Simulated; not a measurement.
Input and command of a calculation (plane waves; scalar-relativistic PAW potentials unless the input names others):

```yaml
crystal:
  lattice:
    - [3.0907350645, 0.0, 0.0]
    - [-1.5453675322, 2.6766550822, 0.0]
    - [0.0, 0.0, 32.0]
  atoms:
    - { symbol: Mo, position: [0.0, 0.0, 0.5] }
    - { symbol: S, position: [0.3333333333, 0.6666666667, 0.5496724703] }
    - { symbol: S, position: [0.3333333333, 0.6666666667, 0.4503275297] }
  periodic: [true, true, false]
basis:
  ecutwfc: 420
kpoints:
  Mp_grid: { grid: [12, 12, 1] }
hamiltonian:
  xc: pbe
  dispersion: d3bj
scf:
  occupations: { method: gaussian, width: 0.02 }
  max_iter: 60
output:
  forces: true
  eigenvalues: true
  stress: true
```

```bash
dft run input.yaml --threads 2 --pin off --max-ram 5120MiB --backend cpu --events-out ev --progress --plain --runs-dir out
```

What will the program do with this input?

The program refuses it, because of a misspelt key (the key kpoints.mp_grid typed as Mp_grid). With the key spelt rightly it is accepted.

Abridged log:
```
Error: YAML parse error: error: line 14 column 3: unknown field `Mp_grid`, expected one of mp_grid, list, band_path, initial_grid, further_shifts
  --> <input>:14:3
   |
12 |   ecutwfc: 420
13 | kpoints:
14 |   Mp_grid: { grid: [12, 12, 1] }
   |   ^ unknown field `Mp_grid`, expected one of mp_grid, list, band_path, initial_grid, further_shifts
15 | hamiltonian:
16 |   xc: pbe
   |
```